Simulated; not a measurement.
# Relaxation of MoC

The start is MoC, a known structure type filled with other elements, at an estimated volume. Where does it settle when we relax cell and atoms, and what is it like there?

Program: an electronic-structure code. Level of theory: DFT, r2SCAN, spin-orbit coupling, plane waves, PAW. These are calculated values, not measurements.

### Step 1. The cell

It takes space group Fm-3m (No. 225, cubic). Conventional cell: a = 4.453 Å, b = 4.453 Å, c = 4.453 Å, α = 90.00°, β = 90.00°, γ = 90.00°. Around Mo (site symmetry m-3m) lie 6 C at 2.23 Å. Around C (site symmetry m-3m) lie 6 Mo at 2.23 Å.

Coordinates:

```
Mo C
1.0
     0.00000    2.22627    2.22627
     2.22627    0.00000    2.22627
     2.22627    2.22627    0.00000
Mo C
1 1
Direct
  0.00000 0.00000 0.00000
  0.50000 0.50000 0.50000
```

It starts from an earlier solution of the starting cell (checkpoint.read).

### Step 2. The relaxation

input.yaml

```yaml
crystal:
  lattice:
    - [0.0, 2.22627, 2.22627]
    - [2.22627, 0.0, 2.22627]
    - [2.22627, 2.22627, 0.0]
  atoms:
    - { symbol: Mo, position: [0.0, 0.0, 0.0] }
    - { symbol: C, position: [0.5, 0.5, 0.5] }
  symmetry: { tolerance: 0.0003 }
kpoints:
  mp_grid: { grid: [9, 9, 9], shift: [0, 0, 0] }
magnetization:
  noncollinear: true
  spin_orbit: true
scf:
  occupations: { method: fermi_dirac }
  lower_state_search: "off"
hamiltonian:
  pseudopotentials: { kind: paw_fr }
  xc: r2scan
basis:
  ecutwfc: 500
  fft_grid_basis: typed
relax:
  max_steps: 80
  cell: { p_target: 0.0 }
  f_tol: 0.03
output:
  forces: true
  stress: true
  eigenvalues: true
  bader: true
  populations: true
  elf: true
  write_potential: true
  volumetric_format: npy
  dos:
    e_range: [-12, 8]
    de: 0.05
    projected: { site_lists: { C: [C], Mo: [Mo] } }
    method: { smearing: { sigma: 0.1, scheme: gaussian } }
  write_density: true
checkpoint:
  read: saved_state
```

Run with:

```
$ dft run input.yaml --threads 2 --pin off --max-ram 3584MiB --backend cpu --events-out ev --progress --plain --runs-dir out
```

What it wrote, shortened:

```text
Warning: RAYON_NUM_THREADS=2 ignored (pool sized by the plan → 2); use --threads N
[...]
Pseudopotentials: kind: paw_fr
Pseudopotential: Mo, paw_fr, valence charge 14, recommended cutoff 500 eV (meta_gga), Mo.paw#standard-fr
Pseudopotential: C, paw_fr, valence charge 4, recommended cutoff 500 eV (meta_gga), C.paw#standard-fr
Functional definition: r2SCAN
[...]
non-collinear run that drives no moment, with spin-orbit: no starting moment large enough to seed its density (crystal.atoms[].spin), no starting occupations that ask for one, no magnetisation constraint and no magnetic field, so the semilocal B_xc is pinned to zero
Crystal: 2 atoms, lattice volume = 22.068 Å³
Basis set: ecut = 500 eV, 537 PW (Γ), exchange–correlation on 96×96×96 points (64 copies of the dense FFT grid, shifted against one another)
Bands: 26, of which v1, the nominal top of the filled ones, is band 18 counted from 1 (17 counted from 0)
Symmetry: 48 space group operations + 48 with time reversal
Magnetic group: BNS 225.117 (UNI 1619), of the structure as read, at distance tolerance 8.4e-4 Å
k-points: 35 of 729
Projection manifold: j_resolved (fully-relativistic pseudo-atomic orbitals)
[...]
SCF iter   1: F=-5213.127022 eV  HF=-5213.140723 eV  |F-HF|=1.37e-2  |Δ(HF+E_count)|=         —  Δρ=3.91e-3  dr2=4.38e-4  dr2_τ=2.08e-2  dr2_m=0.00e0 (ungated)  ethr=3.30e-6  |M|=0.00e0 ∫|m|=0.00e0 μB  |m|>n=0.0e0 m-floor=0.0e0 τ_xc=0.0e0  β_m=0.30  ⟨swp⟩=2.7  Hψ=6963  notcnv=0
[...]
relax step   1: F+E_penalty+E_count = -5213.12765941 eV  Δ(F+E_penalty+E_count) = +0.000e0 eV  max|allowed force component| = 3.576e-29 eV/Å  Δτ_max = 0.0000 Å  P = -18.639 GPa  Ω = 22.068 Å³  (6 SCF iters, dr2 threshold 1.00e-7 eV, accepted)
[...]
relax step   2: F+E_penalty+E_count = -5213.19374437 eV  Δ(F+E_penalty+E_count) = -6.608e-2 eV  max|allowed force component| = 1.098e-29 eV/Å  Δτ_max = 0.0000 Å  P = +9.678 GPa  Ω = 20.203 Å³  energy of the carried Pulay correction = +8.496e-4 eV  (7 SCF iters, dr2 threshold 2.00e-7 eV, accepted)
[...]
Projection manifold: j_resolved (fully-relativistic pseudo-atomic orbitals)
[...]
SCF iter   6: F=-5213.209313 eV  HF=-5213.209313 eV  |F-HF|=3.50e-7  |Δ(HF+E_count)|=   9.81e-7  Δρ=4.26e-5  dr2=5.00e-7  dr2_τ=6.47e-10  dr2_m=0.00e0 (ungated)  ethr=2.89e-8  |M|=0.00e0 ∫|m|=0.00e0 μB  |m|>n=0.0e0 m-floor=0.0e0 τ_xc=0.0e0  β_m=0.82  ⟨swp⟩=1.0  Hψ=595  notcnv=0
```

### Step 3. The log goes on

Output, continued:

```text
SCF iter   7: F=-5213.209313 eV  HF=-5213.209313 eV  |F-HF|=1.44e-8  |Δ(HF+E_count)|=   8.39e-8  Δρ=9.44e-6  dr2=2.36e-8  dr2_τ=7.38e-11  dr2_m=0.00e0 (ungated)  ethr=1.11e-9  |M|=0.00e0 ∫|m|=0.00e0 μB  |m|>n=0.0e0 m-floor=0.0e0 τ_xc=0.0e0  ⟨swp⟩=7.3  Hψ=2542  notcnv=0
SCF 3 converged in 7 iterations: F = -5213.209313 eV  dr2 = 2.36e-8
relax step   3: F+E_penalty+E_count = -5213.20931293 eV  Δ(F+E_penalty+E_count) = -1.557e-2 eV  max|allowed force component| = 2.235e-29 eV/Å  Δτ_max = 0.0000 Å  P = -0.956 GPa  Ω = 20.804 Å³  energy of the carried Pulay correction = +5.678e-4 eV  (7 SCF iters, dr2 threshold 2.00e-7 eV, accepted)
Crystal: 2 atoms, lattice volume = 20.746 Å³
Projection manifold: j_resolved (fully-relativistic pseudo-atomic orbitals)
iter 1 solved again at ethr=6.35e-7 eV; its pass at ethr=3.10e-3 eV (dr2=1.14e-4 eV) is discarded
SCF iter   1: F=-5213.209450 eV  HF=-5213.209310 eV  |F-HF|=1.41e-4  |Δ(HF+E_count)|=         —  Δρ=6.24e-4  dr2=1.07e-4  dr2_τ=3.73e-5  dr2_m=0.00e0 (ungated)  ethr=6.35e-7  |M|=0.00e0 ∫|m|=0.00e0 μB  |m|>n=0.0e0 m-floor=0.0e0 τ_xc=0.0e0  β_m=0.30  ⟨swp⟩=2.1  Hψ=2355  notcnv=0
preconditioner: auto → none  [metal: Δε(μ)=0.118 eV  Ē_g=14.975 eV  σ=0.100 eV  W_gap=0.27  n_scr=8 (ndim 8)  ℏωp=25.8 eV  f_vac=0.000  D(μ)=1.40/eV (n_scr^D=14)]
SCF iter   2: F=-5213.209511 eV  HF=-5213.209512 eV  |F-HF|=9.14e-7  |Δ(HF+E_count)|=   2.03e-4  Δρ=1.98e-4  dr2=5.72e-6  dr2_τ=1.22e-6  dr2_m=0.00e0 (ungated)  ethr=5.95e-7  |M|=0.00e0 ∫|m|=0.00e0 μB  |m|>n=0.0e0 m-floor=0.0e0 τ_xc=0.0e0  β_m=0.32  ⟨swp⟩=2.3  Hψ=831  notcnv=0
SCF iter   3: F=-5213.209512 eV  HF=-5213.209512 eV  |F-HF|=5.52e-8  |Δ(HF+E_count)|=   3.57e-8  Δρ=1.10e-4  dr2=1.50e-6  dr2_τ=5.76e-8  dr2_m=0.00e0 (ungated)  ethr=3.18e-8  |M|=0.00e0 ∫|m|=0.00e0 μB  |m|>n=0.0e0 m-floor=0.0e0 τ_xc=0.0e0  β_m=0.48  ⟨swp⟩=1.0  Hψ=598  notcnv=0
SCF iter   4: F=-5213.209513 eV  HF=-5213.209513 eV  |F-HF|=3.89e-8  |Δ(HF+E_count)|=   3.15e-7  Δρ=2.25e-5  dr2=4.20e-8  dr2_τ=2.42e-9  dr2_m=0.00e0 (ungated)  ethr=1.11e-9  |M|=0.00e0 ∫|m|=0.00e0 μB  |m|>n=0.0e0 m-floor=0.0e0 τ_xc=0.0e0  ⟨swp⟩=6.9  Hψ=3537  notcnv=0
SCF 4 converged in 4 iterations: F = -5213.209513 eV  dr2 = 4.20e-8
relax step   4: F+E_penalty+E_count = -5213.20951265 eV  Δ(F+E_penalty+E_count) = -1.997e-4 eV  max|allowed force component| = 1.170e-29 eV/Å  Δτ_max = 0.0000 Å  P = -0.007 GPa  Ω = 20.746 Å³  energy of the carried Pulay correction = +5.944e-4 eV  (4 SCF iters, dr2 threshold 2.00e-7 eV, accepted)
Projection manifold: j_resolved (fully-relativistic pseudo-atomic orbitals)
Initial wavefunctions: pseudopotential atomic-orbital guess (no wavefunctions were taken with the density)
iter 1 solved again at ethr=2.28e-7 eV; its pass at ethr=3.10e-3 eV (dr2=4.10e-5 eV) is discarded
SCF iter   1: F=-5213.208898 eV  HF=-5213.208896 eV  |F-HF|=1.78e-6  |Δ(HF+E_count)|=         —  Δρ=1.67e-4  dr2=6.29e-7  dr2_τ=1.78e-6  dr2_m=0.00e0 (ungated)  ethr=2.28e-7  |M|=0.00e0 ∫|m|=0.00e0 μB  |m|>n=0.0e0 m-floor=0.0e0 τ_xc=0.0e0  β_m=0.30  ⟨swp⟩=3.0  Hψ=4787  notcnv=0
preconditioner: auto → none  [metal: Δε(μ)=0.116 eV  Ē_g=14.971 eV  σ=0.100 eV  W_gap=0.27  n_scr=8 (ndim 8)  ℏωp=25.8 eV  f_vac=0.000  D(μ)=1.40/eV (n_scr^D=14)]
SCF iter   2: F=-5213.208898 eV  HF=-5213.208897 eV  |F-HF|=7.60e-7  |Δ(HF+E_count)|=   1.59e-6  Δρ=1.15e-4  dr2=2.86e-7  dr2_τ=8.66e-8  dr2_m=0.00e0 (ungated)  ethr=3.50e-9  |M|=0.00e0 ∫|m|=0.00e0 μB  |m|>n=0.0e0 m-floor=0.0e0 τ_xc=0.0e0  β_m=0.59  ⟨swp⟩=2.5  Hψ=929  notcnv=0
SCF iter   3: F=-5213.208898 eV  HF=-5213.208898 eV  |F-HF|=6.35e-8  |Δ(HF+E_count)|=   8.14e-7  Δρ=2.43e-5  dr2=1.03e-7  dr2_τ=5.70e-9  dr2_m=0.00e0 (ungated)  ethr=1.59e-9  |M|=0.00e0 ∫|m|=0.00e0 μB  |m|>n=0.0e0 m-floor=0.0e0 τ_xc=0.0e0  β_m=0.46  ⟨swp⟩=2.0  Hψ=884  notcnv=0
SCF iter   4: F=-5213.208898 eV  HF=-5213.208898 eV  |F-HF|=3.15e-9  |Δ(HF+E_count)|=   3.66e-9  Δρ=6.16e-6  dr2=2.05e-9  dr2_τ=2.33e-10  dr2_m=0.00e0 (ungated)  ethr=5.71e-10  |M|=0.00e0 ∫|m|=0.00e0 μB  |m|>n=0.0e0 m-floor=0.0e0 τ_xc=0.0e0  β_m=0.47  ⟨swp⟩=1.8  Hψ=725  notcnv=0
SCF iter   5: F=-5213.208898 eV  HF=-5213.208898 eV  |F-HF|=2.88e-10  |Δ(HF+E_count)|=   3.79e-9  Δρ=1.75e-6  dr2=1.35e-10  dr2_τ=1.62e-11  dr2_m=0.00e0 (ungated)  ethr=1.14e-11  |M|=0.00e0 ∫|m|=0.00e0 μB  |m|>n=0.0e0 m-floor=0.0e0 τ_xc=0.0e0  β_m=0.73  ⟨swp⟩=2.7  Hψ=967  notcnv=0
SCF iter   6: F=-5213.208898 eV  HF=-5213.208898 eV  |F-HF|=4.55e-12  |Δ(HF+E_count)|=  3.28e-10  Δρ=1.58e-7  dr2=1.43e-12  dr2_τ=1.22e-13  dr2_m=0.00e0 (ungated)  ethr=1.00e-12  |M|=0.00e0 ∫|m|=0.00e0 μB  |m|>n=0.0e0 m-floor=0.0e0 τ_xc=0.0e0  ⟨swp⟩=5.5  Hψ=2015  notcnv=0
SCF 5 converged in 6 iterations: F = -5213.208898 eV  dr2 = 1.43e-12
relax step   5: F+E_penalty+E_count = -5213.20889823 eV  Δ(F+E_penalty+E_count) = +6.144e-4 eV  max|allowed force component| = 1.145e-29 eV/Å  Δτ_max = 0.0000 Å  P = -0.005 GPa  Ω = 20.746 Å³  stress off target by 4.56e-3 GPa  SCF on the basis re-selected at this cell (its energy is not comparable with the rows above)  (6 SCF iters)
basis re-selected at this cell: Δ(F+E_penalty+E_count) = +6.144e-4 eV, ΔP = +0.002 GPa vs the last step (what re-selecting the basis moved, of the pressure what is left beyond the Pulay correction that the steps carried, after the strain that the cell walked since its last selection, with what the two solves' SCF thresholds leave and, on support functions, any second-order correction that the steps lacked; it is no measure of the basis error at this ecutwfc). This SCF's stress stands 4.56e-3 GPa from its target on what of the cell is left free (relax.cell.stress_tol is 5.00e-2 GPa) and its largest allowed force component is 1.15e-29 eV/Å (relax.f_tol is 3.00e-2 eV/Å): within both
SCF converged after 6 iterations
Magnetization: |M| = 0.0000 μB,  M = (+0.0000, +0.0000, +0.0000) μB
Absolute magnetization: 0.0000 μB (∫|m|)
  site 0: m = (+0.0000, +0.0000, +0.0000) μB, |m| = 0.0000 μB  (R = 0.90 Å)
  site 1: m = (+0.0000, +0.0000, +0.0000) μB, |m| = 0.0000 μB  (R = 0.90 Å)
Free energy (F): -5213.208898 eV
Harris-Foulkes:  -5213.208898 eV  (|F-HF|=4.55e-12)
Internal energy: -5213.163507 eV  (E = F + TS)
E sigma→0 (E₀):  -5213.186203 eV
Entropy (-TS):   -0.045391 eV (-22.696 meV/atom)
Fermi energy:    20.438901 eV
--- Per-component energies (eV) ---
  E_band       = -47.161629
  E_kinetic    = 530.061207
  E_local      = -840.787948  (includes V_loc(G=0)·N_el)
  E_nonlocal   = 167.595569
  E_hartree    = 273.951213
  E_xc         = -226.605790
  E_vxc        = -322.284384  (∫ρ·V_xc dr)
  E_paw        = -3311.248689  (= ΣΔE_a)
  E_vpaw       = -149.850555  (= ΣTr[D̂ρ^β])
  E_aug_tail   = 0.000016  (compensation charges beyond the density's cutoff)
  E_vtau       = 20.202059  (kinetic-family band-sum trace: ∫τ·v_τ [+ j·A + Jᵃ·Aᵃ] dr)
  E_ewald      = -1805.882953
  E_core_change = -0.246131  (= ΣΔE_core)
  E_smearing   = -0.045391  (= −TS)
  E_closure    = 0.000000  (closes the sum)
  Σ components = -5213.208898   (vs F -5213.208898, Δ=0.00e0)
--- Forces (eV/Å), atoms counted from 1 ---
  atom   1  Mo    -0.00000000     0.00000000    -0.00000000
  atom   2  C      0.00000000    -0.00000000     0.00000000
  max |Σ_I F_I| component: 2.23e-29 eV/Å
--- Stress (GPa, compression-positive) ---
       -0.004556      -0.000000      -0.000000
       -0.000000      -0.004556      -0.000000
       -0.000000      -0.000000      -0.004556
  P = ⅓ Tr σ = -0.0046 GPa (-0.046 kbar)
--- Band table (eV; the first three rows and the last of 35) ---
  k-point 0: bands = ["-43.6705", "-43.6705", "-18.4369", "-18.4369", "-15.9346", "-15.9346", "-15.9346", "-15.9346", "5.2171", "5.2171", "17.8295", "17.8295", "17.8295", "17.8295", "17.9578", "17.9578", "19.4131", "19.4131", "19.4131", "19.4131", "19.7690", "19.7690", "19.8464", "19.8464", "19.8464", "19.8464", "29.1554", "29.1554", "31.6797", "31.6797", "43.0086", "43.0086", "43.0086", "43.0086"]
  k-point 1: bands = ["-43.6596", "-43.6596", "-18.4678", "-18.4678", "-16.0014", "-16.0014", "-15.9437", "-15.9437", "5.5391", "5.5391", "16.9241", "16.9241", "17.2475", "17.2475", "17.3379", "17.3379", "18.4288", "18.4288", "18.4791", "18.4791", "20.2017", "20.2017", "21.9810", "21.9810", "21.9882", "21.9882", "29.7127", "29.7127", "32.3185", "32.3185", "41.2607", "41.2607", "41.8872", "41.8872"]
  k-point 2: bands = ["-43.6319", "-43.6319", "-18.5495", "-18.5495", "-16.1619", "-16.1619", "-15.9666", "-15.9666", "6.4267", "6.4267", "15.1645", "15.1645", "15.7520", "15.7520", "15.8037", "15.8037", "19.1437", "19.1437", "19.1620", "19.1620", "20.7892", "20.7892", "24.5437", "24.5437", "24.5471", "24.5471", "30.4680", "30.4680", "33.5549", "33.5549", "38.8782", "38.8782", "39.0559", "39.0559"]
  k-point 34: bands = ["-43.5475", "-43.5475", "-18.7693", "-18.7693", "-16.4210", "-16.4210", "-16.2588", "-16.2588", "7.5965", "7.5965", "14.3067", "14.3067", "14.8764", "14.8764", "15.1495", "15.1495", "20.6169", "20.6169", "21.3455", "21.3455", "22.3686", "22.3686", "24.3939", "24.3939", "25.5186", "25.5186", "33.3786", "33.3786", "34.2547", "34.2547", "34.6575", "34.6575", "38.5190", "38.5190"]
--- Relaxed structure (4 steps of the walk, 4 accepted, 1 SCFs on fresh bases) ---
  F+E_penalty+E_count = -5213.20889823 eV   max|allowed force component| = 1.145e-29 eV/Å   (the final SCF, on the basis selected at the relaxed cell)
  cell:  # Å, volume = 20.7461 Å³
    - [3.718029314399982e-34, 2.180899965069574, 2.180899965069574]
    - [2.180899965069574, -1.281008378559805e-33, 2.180899965069574]
    - [2.180899965069574, 2.180899965069574, -5.509371010568355e-34]
  atoms:
    - { symbol: Mo, position: [1.8743675353121043e-34, -1.4418211810093377e-34, -1.8743675353121188e-34] }
    - { symbol: C, position: [0.5, 0.5, 0.5] }
--- Löwdin populations: 2 sites ---
  site symbol       q [e]
     0     Mo     13.2754
     1      C      4.6714
  spilling = 0.002955 (of n_electrons = 18.000000)
--- Bader charges: 2 sites ---
  site symbol  charge [e]  shift [e]  m_x [muB]  m_y [muB]  m_z [muB]
     0     Mo      1.5205     0.0007     0.0000     0.0000     0.0000
     1      C     -1.5205     0.0007     0.0000     0.0000     0.0000
  estimated error of the sums over rays = 6.7e-4 e
```

It took 61 s on 2 threads of Arm Neoverse N1, shared host; peak memory 0.48 GiB.

The steps of the relaxation:

```tsv
step	energy from step 1 (eV/cell)	largest force component (eV/Å)	pressure (GPa)	volume (Å³)
1	0.0000	0.0000	-18.64	22.07
2	-0.0661	0.0000	9.68	20.20
3	-0.0817	0.0000	-0.96	20.80
4	-0.0819	0.0000	-0.01	20.75
5	-0.0812	0.0000	0.00	20.75
```

Step 1 is the start. Step 5 repeats the geometry before on a plane-wave basis chosen anew for that cell, so the energy can jump there without any move; the table keeps such jumps.

| input's cell | before | after | change |
| --- | --- | --- | --- |
| a (Å) | 3.148 | 3.084 | -2.0 % |
| b (Å) | 3.148 | 3.084 | -2.0 % |
| c (Å) | 3.148 | 3.084 | -2.0 % |
| volume (Å³/atom) | 11.03 | 10.37 | -6.0 % |

### Step 4. Density of states

States per cell by energy window, from dos.tsv and pdos.tsv (Gaussian smearing of 0.1 eV; eV from the Fermi level):

```tsv
from	to	total	C p	Mo d
-8.0	-7.0	0.71	0.33	0.30
-7.0	-6.0	1.08	0.52	0.48
-6.0	-5.0	2.69	1.20	1.38
-5.0	-4.0	0.94	0.39	0.52
-4.0	-3.0	0.39	0.17	0.21
-3.0	-2.0	0.40	0.15	0.23
-2.0	-1.0	0.70	0.19	0.49
-1.0	0.0	0.94	0.16	0.74
0.0	1.0	1.57	0.22	1.30
1.0	2.0	1.29	0.25	0.99
2.0	3.0	1.77	0.56	1.12
3.0	4.0	0.48	0.16	0.24
4.0	5.0	0.69	0.23	0.33
```

### Step 5. Charges

By element, from the tables in the log (a charge is positive for electrons lost): Löwdin charges also hold the electrons that the projection spills.

```tsv
element	atoms	Bader charge (e)	Bader volume (Å³)	Löwdin charge (e)
Mo	1	+1.52	10.8	+0.72
C	1	-1.52	9.9	-0.67
```

### Step 6. Real-space fields

Maps in the plane spanned by b and c at height 0.500 along a (axes of the input's cell), one cell: b runs left to right (9 points from zero), c bottom to top (9 points), 60° apart. Near the nuclei they are pseudo-fields.

Valence density. Ten steps from '0' (0.25 e/Å³) to '9' (1.69 e/Å³), finer at the low end (step k begins (100^(k/10) - 1)/99 of the way up):
```
145543000
257876410
258998640
147999863
136899974
204689985
201467875
100034554
112211221
```

ELF less spin currents. Values, 9 rows by 9 columns:
```
0.24 0.41 0.51 0.53 0.48 0.33 0.18 0.13 0.14
0.21 0.51 0.73 0.77 0.76 0.65 0.34 0.15 0.13
0.22 0.53 0.77 0.69 0.61 0.76 0.69 0.34 0.18
0.26 0.48 0.76 0.61 0.08 0.29 0.76 0.65 0.33
0.26 0.33 0.65 0.76 0.29 0.08 0.61 0.76 0.48
0.22 0.18 0.34 0.69 0.76 0.61 0.69 0.77 0.53
0.21 0.13 0.15 0.34 0.65 0.76 0.77 0.73 0.51
0.24 0.14 0.13 0.18 0.33 0.48 0.53 0.51 0.41
0.27 0.24 0.21 0.22 0.26 0.26 0.22 0.21 0.24
```

Atoms within 0.2 Å of the plane, in fractions of b and c: C at (0.50, 0.50).

### Step 7. Results

| quantity | value |
| --- | --- |
| moves | 3 |
| energy gained | 40.9 meV/atom |
| largest move | 0.00 Å |
| space group (0.01 Å), before / after | Fm-3m / Fm-3m |
| cell | a = 3.084 Å, b = 3.084 Å, c = 3.084 Å, α = 60.00°, β = 60.00°, γ = 60.00° |
| volume | 10.37 Å³/atom (-6.0 %) |
| pressure at the end | 0.00 GPa |
| formation energy (elements from separate runs) | 0.17 eV/atom |
| character | metal |
| density of states, mean within 0.25 eV of the Fermi level | 1.5 per eV per cell |
| Bader charges | Mo +1.52, C -1.52 e |
| moments | none |

In words: The volume shrank by 6.0 %, and the atoms end where they began within the cell; the energy fell by 40.9 meV per atom. The run held to 48 symmetry operations, so a lower structure without them is not ruled out. The cell is metallic; within 0.25 eV of the Fermi level the density of states averages 1.5 per eV per cell, mostly Mo d (81 %) and C p (15 %). Against the elements' reference phases (Mo bcc, C graphite; separate runs with the same functional) the formation energy is 0.17 eV per atom, so at this geometry it is not bound against them. By Bader's partition Mo gives up most (+1.52 e) and C takes most (-1.52 e).
